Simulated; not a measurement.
# HCl: settings compared

input.yaml:

```yaml
crystal:
  lattice:
    - [0.0, 2.773151, 2.773151]
    - [2.773151, 0.0, 2.773151]
    - [2.773151, 2.773151, 0.0]
  atoms:
    - { symbol: H, position: [0.0, 0.0, 0.0] }
    - { symbol: Cl, position: [0.5, 0.5, 0.5] }
  symmetry: { tolerance: 0.0003 }
kpoints:
  mp_grid: { grid: [6, 6, 6], shift: [0, 0, 0] }
magnetization:
  spin_polarized: false
scf:
  occupations: { method: gaussian, width: 0.1578 }
hamiltonian:
  pseudopotentials: { kind: paw }
  xc: r2scan
basis:
  ecutwfc: 500
output:
  forces: true
  stress: true
  eigenvalues: true
```

Run with:

```bash
dft run input.yaml --threads 1 --pin off --max-ram 2560MiB --backend cpu --events-out ev --progress --plain --runs-dir out
```

Origin of the cell: a known structure type with other elements, at an estimated volume, so it need not be a known compound.

Output of this run (shortened):

```
SCF iter   1: F=—  HF=-1096.927321 eV  Δρ=1.30e-2  dr2=1.12e-1  dr2_τ=4.12e-3
SCF iter   2: F=—  HF=-1096.973309 eV  Δρ=1.36e-2  dr2=1.40e-1  dr2_τ=7.84e-3
SCF iter   3: F=—  HF=-1096.948680 eV  Δρ=2.67e-3  dr2=3.93e-3  dr2_τ=4.87e-5
SCF iter   4: F=—  HF=-1096.950695 eV  Δρ=2.08e-3  dr2=3.21e-3  dr2_τ=9.47e-5
SCF iter   5: F=—  HF=-1096.950181 eV  Δρ=8.56e-4  dr2=5.59e-4  dr2_τ=3.04e-6
SCF iter   6: F=—  HF=-1096.950084 eV  Δρ=1.85e-4  dr2=2.75e-5  dr2_τ=1.84e-7
SCF iter   7: F=—  HF=-1096.950079 eV  Δρ=1.94e-5  dr2=3.09e-7  dr2_τ=2.11e-9
SCF iter   8: F=-1096.950079 eV  HF=-1096.950079 eV  Δρ=2.95e-6  dr2=6.70e-9  dr2_τ=9.34e-11
SCF 1 converged in 8 iterations: F = -1096.950079 eV  dr2 = 6.70e-9
SCF converged after 8 iterations
Free energy (F): -1096.950079 eV
Harris-Foulkes:  -1096.950079 eV  (|F-HF|=4.38e-9)
Internal energy: -1096.943052 eV  (E = F + TS)
E sigma→0 (E₀):  -1096.946566 eV
Entropy (-TS):   -0.007027 eV (-3.514 meV/atom)
Fermi energy:    -1.980130 eV
--- Per-component energies (eV) ---
  E_band       = -49.264312
  E_kinetic    = 164.006515
  E_local      = -282.065891  (includes V_loc(G=0)·N_el)
  E_nonlocal   = 29.043257
  E_hartree    = 83.733950
  E_xc         = -107.837422
  E_vxc        = -140.379817  (∫ρ·V_xc dr)
  E_paw        = -666.294879  (= ΣΔE_a)
  E_vpaw       = 4.896088  (= ΣTr[D̂ρ^β])
  E_aug_tail   = -0.000140  (compensation charges beyond the density's cutoff)
  E_vtau       = 7.768765  (kinetic-family band-sum trace: ∫τ·v_τ [+ j·A + Jᵃ·Aᵃ] dr)
  E_ewald      = -317.392036
  E_core_change = -0.136407  (= ΣΔE_core)
  E_smearing   = -0.007027  (= −TS)
  Σ components = -1096.950079   (vs F -1096.950079, Δ=0.00e0)
--- Forces (eV/Å), atoms counted from 1 ---
  atom   1  H     -0.000000     0.000000    -0.000000
  atom   2  Cl     0.000000    -0.000000     0.000000
  max |Σ_I F_I| component: 0.0 eV/Å
--- Stress (GPa, compression-positive) ---
       -9.770443       0.000000      -0.000000
       -0.000000      -9.770443      -0.000000
       -0.000000       0.000000      -9.770443
  P = ⅓ Tr σ = -9.7704 GPa (-97.704 kbar)
```

The same input was run again with these changes:

1. `kpoints.mp_grid.shift` [0, 0, 0] → [0.5, 0.5, 0.5]; `hamiltonian.xc` r2scan → pbesol; `scf.mixing.algorithm` default → msr1; `scf.mixing.beta` default → 0.1; `scf.mixing.ndim` default → 8
2. `scf.mixing.preconditioner` default → ldos; `scf.occupations.width` 0.1578 → default; `scf.occupations.method` gaussian → tetrahedron
3. `hamiltonian.xc` r2scan → revpbe; `kpoints.mp_grid.grid` [6, 6, 6] → [5, 5, 5]
4. `accuracy` default → medium

| run | end | SCF iterations | P (GPa) | max force component (eV/Å) | moment (μB) | ΔE(σ→0) (meV/atom) |
| --- | --- | --- | --- | --- | --- | --- |
| base | converged | 8 | -9.77 | 0.000 | – | 0 |
| 1 | converged | 7 | -9.98 | 0.000 | – | – |
| 2 | input refused | 0 | – | – | – | – |
| 3 | converged | 6 | -7.44 | 0.000 | – | – |
| 4 | converged | 8 | -9.77 | 0.000 | – | 0.00 |

Energies are compared only where functional, datasets, charge and starting cell are the same.

Not properties of the system: run 3 (too coarse or loose: `kpoints.mp_grid.grid` = [5, 5, 5]).

Caveats of the base run: the k mesh is coarse if the cell is a metal; wide smearing.

Run 1: the k mesh keeps only part of the crystal's symmetry.
Run 3: forces of this functional can be a tenth off on datasets made under PBE; no spin, though holes on the anions or broken bonds may carry moments.

The base run took 3.2 s on 1 thread of Intel(R) Xeon(R) Platinum 8259CL CPU @ 2.50GHz (Skylake/Cascade Lake) (shared host), peak memory 0.48 GiB, from the program's own first density.
